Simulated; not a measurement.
Cd4Sb2O: start and end of a relaxation

The guess for Cd4Sb2O was made by a generator: species swapped into a database cell of YTi2Ga4 (I4/mmm, No. 139), with O on the Y sites, Sb on the Ti sites and Cd on the Ga sites. Its size is a rough estimate.

start.cif

```cif
data_structure
_symmetry_space_group_name_H-M 'P 1'
_symmetry_Int_Tables_number 1
_cell_length_a 5.9887
_cell_length_b 5.9887
_cell_length_c 5.9887
_cell_angle_alpha 104.239
_cell_angle_beta 104.239
_cell_angle_gamma 120.536
_cell_volume 160.64
loop_
_atom_site_label
_atom_site_type_symbol
_atom_site_fract_x
_atom_site_fract_y
_atom_site_fract_z
_atom_site_occupancy
Cd1 Cd 0.30349 0.69651 0.00000 1
Cd2 Cd 0.69651 0.69651 0.39302 1
Cd3 Cd 0.30349 0.30349 0.60698 1
Cd4 Cd 0.69651 0.30349 0.00000 1
Sb1 Sb 0.75000 0.25000 0.50000 1
Sb2 Sb 0.25000 0.75000 0.50000 1
O1 O 0.00000 0.00000 0.00000 1
```

These are results of an electronic-structure code, DFT PBE, scalar-relativistic, plane waves, PAW, not measurements. Cutoff 420 eV, Gaussian smearing, Γ-centred meshes. Cell and atoms relax first on a coarse mesh, the cell is then made exact in the group found at 0.06 to 0.08 Å, and last on a converged mesh; the steps can't lower the symmetry of their start. No spin polarisation.

end.cif

```cif
data_structure
_symmetry_space_group_name_H-M 'P 1'
_symmetry_Int_Tables_number 1
_cell_length_a 6.1740
_cell_length_b 6.1740
_cell_length_c 6.1740
_cell_angle_alpha 117.357
_cell_angle_beta 117.357
_cell_angle_gamma 94.642
_cell_volume 172.45
loop_
_atom_site_label
_atom_site_type_symbol
_atom_site_fract_x
_atom_site_fract_y
_atom_site_fract_z
_atom_site_occupancy
Cd1 Cd 0.25082 0.74918 0.00000 1
Cd2 Cd 0.74918 0.74918 0.49837 1
Cd3 Cd 0.25082 0.25082 0.50163 1
Cd4 Cd 0.74918 0.25082 0.00000 1
Sb1 Sb 0.75000 0.25000 0.50000 1
Sb2 Sb 0.25000 0.75000 0.50000 1
O1 O 0.00000 0.00000 0.00000 1
```

The symmetry stays I4/mmm (No. 139). The volume per atom grows by 7.4 %, from 22.9 to 24.6 Å³. The shortest distance goes from 2.89 Å (Cd–Cd) to 2.28 Å (Cd–O). The ratio c/a of the conventional cell changes by a factor of 1.61.

- Volume per atom: 24.64 Å³
- Density: 6.83 g/cm³
- Energy over the elements: −0.12 eV/atom
- Gap on the 8×8×8 mesh of the 7-atom cell: 0 eV (a metal)

Formation energies are uncorrected and refer to the elements' standard structures at the same level (O₂ as a molecule).

The last run used Gaussian smearing of 0.10 eV. Spin–orbit coupling, which can matter for Sb, is left out. A structure relaxed within its symmetry needn't be a true minimum. Another cell of the same search, in I4/mmm, lies 69 meV/atom lower, so this cell isn't the stable form at this level.

Run times: 4 of the runs behind this (PBE cell relaxation; inputs of 7 atoms) needed 73 s to 5 min of wall time each, on one thread of Arm Neoverse V2. Launch command: `dft run input.yaml --threads 1 --pin off --max-ram 2560MiB --backend cpu --events-out ev --progress --plain --runs-dir out`. The hosts were shared with other jobs. The program was a development build.
